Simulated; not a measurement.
## ReH4NO4 — 185Re NMR of the central transition

Cell: an entry of the Crystallography Open Database (COD; perhaps a calculated or model structure) whose atoms were relaxed with PBE, the cell held.

Space group I4_1/a:1 (No. 88); a = 6.0009, c = 12.4466 Å.

| site | Wyckoff | site symmetry | x | y | z |
| --- | --- | --- | --- | --- | --- |
| Re | 4b | -4.. | 0.5000 | 0.0000 | 0.2500 |
| H | 16f | 1 | 0.9549 | 0.3684 | 0.2993 |
| N | 4a | -4.. | 0.0000 | 0.5000 | 0.2500 |
| O | 16f | 1 | 0.7056 | 0.1194 | 0.1698 |

One atom of each set is listed; the run and its k-mesh use a cell of 20 atoms with edges of 7.53, 7.53, 7.53 Å.

All values are calculated (DFT, r2SCAN, plane waves and PAW, scalar-relativistic, 500 eV cutoff, Γ-centred 5×5×5 k-points, Fermi–Dirac smearing 0.02 eV), not measured.

185Re has I = 5/2 and Q = 2180 mb (Pyykkö 2018); at 18.8 T its Larmor frequency is ν₀ = 182.7 MHz (from the bare nuclear moment; shielding lowers the observed one by a per cent or two). Only the quadrupole interaction is simulated: positions count from each site's isotropic chemical shift, and shift anisotropy, dipolar and J coupling are left out.

(1) What does the 185Re spectrum (static powder) show for each site?

Results:

(1) 

```csv
site,first shell,C_Q (MHz),η,P_Q (MHz),δ_QIS (ppm),breadth (kHz)
Re,4 O at 1.74 Å,47.3,0.00,47.3,-402,383
```

δ_QIS = −(ν_Q²/30ν₀²)[I(I+1) − 3/4](1 + η²/3) × 10⁶ ppm with ν_Q = 3|C_Q|/[2I(2I−1)]; it falls as 1/B₀² in ppm, and the breadth as 1/B₀ in kHz.

An axis of threefold or higher order runs through Re, so V_zz lies along it and η is zero.

The largest force is 0.7 eV/Å, so the atoms aren't at the calculated equilibrium and relaxing them would move these values. Spin–orbit coupling is left out, which by the program's warning shifts gradients at and beside heavy atoms such as Re by some per cent, and by up to a factor of two.

The run took 51 s of wall time (51 s of CPU time) and 1.6 GiB at its peak, on 1 thread of Arm Neoverse V2 (aarch64; 8 cores open to the job, memory cap 2.5 GiB, no GPU), a shared host with a load of 0.5 a core.
